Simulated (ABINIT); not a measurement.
A run of ABINIT 10.8.3 (patched build) is set up as follows.

run.abi

```
# Pseudopotentials
pp_dirpath "./"
pseudos "Pt.GGA_PBE-JTH.xml, S.GGA_PBE-JTH.xml"

# Structure
structure "poscar:POSCAR"
natom 2

# Plane-wave basis
ecut 20.0
pawecutdg 40.0
pawxcdev 0

# k points
kptopt 1
ngkpt 9 9 8
nshiftk 1
shiftk 0.0 0.0 0.0

# Exchange and correlation
ixc 11

# Bands and occupations
nband 12
occopt 3
tsmear 0.05 eV

# SCF cycle
nstep 100
tolvrs 1.0e-9

# Output
iomode 3
prtwf 0
prteig 0
prtebands 0
enunit 2
prtden 1
prtvha 1
prtvclmb 1
prtpot 1
```

POSCAR

```
PtS
1.0
    3.5287612800      0.0000000000      0.0000000000
   -1.7643806400      3.0559969200      0.0000000000
    0.0000000000      0.0000000000      3.4438961800
Pt S
1 1
Direct
    0.0000000000      0.0000000000      0.0000000000  Pt
    0.6666666667      0.3333333333      0.5000000000  S
```

Potentials or basis: JTH PAW PBE v2.0.

The run is started by

```sh
$ abinit run.abi > log 2>&1
```

(1) What does it give for the band gap on the k mesh?

(2) What does it give for the pressure?

Answers

(1) none (metal or under the smearing width).

(2) -11.8 GPa.

Run time: the PBE single point behind this (2 atoms in its input) took 30 s on one thread of Arm Neoverse V2. The host was shared with other jobs.
